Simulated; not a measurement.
A crystal relaxed with r2SCAN in a plane-wave code has space group R-3m:H (No. 166) and a = 4.626 Å, c = 22.677 Å.

| atom | site | x | y | z |
| --- | --- | --- | --- | --- |
| Xx | 3a | 0.0000 | 0.0000 | 0.0000 |
| Ca | 3b | 0.6667 | 0.3333 | 0.8333 |
| Te | 6c | 0.3333 | 0.6667 | 0.9124 |

With r2SCAN the valence top lies at Γ and the conduction bottom at F, 2.05 eV higher; the smallest vertical gap, at F, is 2.96 eV. HSE06 gives an indirect gap of 2.39 eV, from Γ to F; the least direct gap is 3.38 eV at F. Meshes: r2SCAN 6×6×6, HSE06 4×4×4.

**Question.** Which element is Xx?
A. Sr
B. Ba
C. Be
D. Mg

**Answer.** A. Xx is Sr: SrCaTe2, ordered on the rocksalt lattice (R-3m) with 4 atoms a cell. Sr has 6 Te at 3.33 Å; Ca has 6 Te at 3.22 Å; Te has 3 Ca at 3.22 Å and 3 Sr at 3.33 Å.

Spin-unpolarised throughout. Whether this structure exists isn't addressed.

No spin-orbit coupling is included; it can move band edges with weight on the heavy atoms by tenths of an eV.

Timing: 6 timed runs behind this (inputs of 4 atoms) took 2.6 to 83 s of wall time each (median 9 s), on 2 threads of AMD EPYC 9R45 (Zen 5). The hosts were shared with other jobs. The program was a development build.
